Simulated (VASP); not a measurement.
Crystal: TiO.

```
Ti O
1.0
     4.67000   -2.07100    0.00000
     4.67000    2.07100    0.00000
    -1.76356    0.00000    5.58309
Ti O
5 5
Direct
  0.00000 0.00000 0.50000
  0.33600 0.33600 0.16400
  0.66400 0.66400 0.83600
  0.34000 0.34000 0.66660
  0.66000 0.66000 0.33340
  0.18100 0.18100 0.32400
  0.81900 0.81900 0.67600
  0.16500 0.16500 0.81900
  0.83500 0.83500 0.18100
  0.50000 0.50000 0.00000
```

The cell was built by a generator and needn't be a form met in nature.

* Program: VASP 6.6.1
* Task: relaxation of cell and atoms
* Functional: PBEsol
* Potentials or basis: VASP PAW PBE potentials, release 64 (Ti_sv, O)
* Cutoff: 600 eV
* k mesh: 8 × 8 × 8
* Occupations: methfessel-paxton, width 0.2 eV
* Spin: no spin polarisation

At the start: pressure -5.0 GPa; volume 10.80 Å³/atom.

Question: How do energy, volume and symmetry change on relaxing?

Answer: Over 22 steps the energy falls by 54.7 meV/atom and the volume is 10.45 Å³/atom (-3.2 %); space group C2/m (No. 12, to 0.05 Å).

The path:
| step | energy change (eV) | largest force (eV/Å) | pressure (GPa) | volume (Å³) |
| --- | --- | --- | --- | --- |
| 1 | 0.0000 | 2.0359 | -5.03 | 107.99 |
| 2 | -0.3786 | 0.8454 | 4.57 | 102.78 |
| 3 | -0.3829 | 0.7549 | 3.50 | 103.25 |
| 4 | -0.4976 | 0.6504 | -1.71 | 105.22 |
| 5 | -0.4980 | 0.6473 | -1.97 | 105.33 |
| 6 | -0.5338 | 0.2067 | 0.81 | 104.00 |
| 7 | -0.5338 | 0.2068 | 0.79 | 104.02 |
| 8 | -0.5437 | 0.1565 | -0.27 | 104.52 |
| 9 | -0.5440 | 0.1463 | -0.49 | 104.63 |
| 10 | -0.5464 | 0.0498 | 0.42 | 104.28 |
| 11 | -0.5465 | 0.0492 | 0.33 | 104.33 |
| 12 | -0.5472 | 0.0396 | -0.11 | 104.55 |
| 13 | -0.5472 | 0.0401 | -0.09 | 104.54 |
| 14 | -0.5474 | 0.0154 | 0.02 | 104.49 |
| 15 | -0.5474 | 0.0157 | 0.08 | 104.48 |
| 16 | -0.5474 | 0.0144 | 0.06 | 104.49 |
| 17 | -0.5474 | 0.0145 | 0.06 | 104.49 |
| 18 | -0.5474 | 0.0090 | 0.01 | 104.53 |
| 19 | -0.5474 | 0.0115 | -0.05 | 104.56 |
| 20 | -0.5474 | 0.0108 | -0.06 | 104.55 |
| 21 | -0.5474 | 0.0098 | -0.05 | 104.54 |
| 22 | -0.5475 | 0.0040 | 0.00 | 104.51 |

Final structure:
```
CELL_PARAMETERS angstrom
4.60652 -2.06263 0.00925
4.60652 2.06263 0.00925
-1.72885 0.00000 5.49610
ATOMIC_POSITIONS crystal
Ti 0.00000 0.00000 0.50000
Ti 0.33533 0.33533 0.17003
Ti 0.66467 0.66467 0.82997
Ti 0.34820 0.34820 0.67575
Ti 0.65180 0.65180 0.32425
O 0.16930 0.16930 0.34176
O 0.83070 0.83070 0.65824
O 0.16956 0.16956 0.83192
O 0.83044 0.83044 0.16808
O 0.50000 0.50000 0.00000
```

Caveat: the PAW data sets were made with another functional, which shifts forces and pressure a little.

Run time: the PBEsol cell relaxation behind this (10 atoms in its input) needed 44 min (wall time) on 8 MPI ranks of AMD EPYC 7R13 (Zen 3). Command: `mpirun -np 8 vasp_std > vasp.out`. The host was shared, so the time is rough.
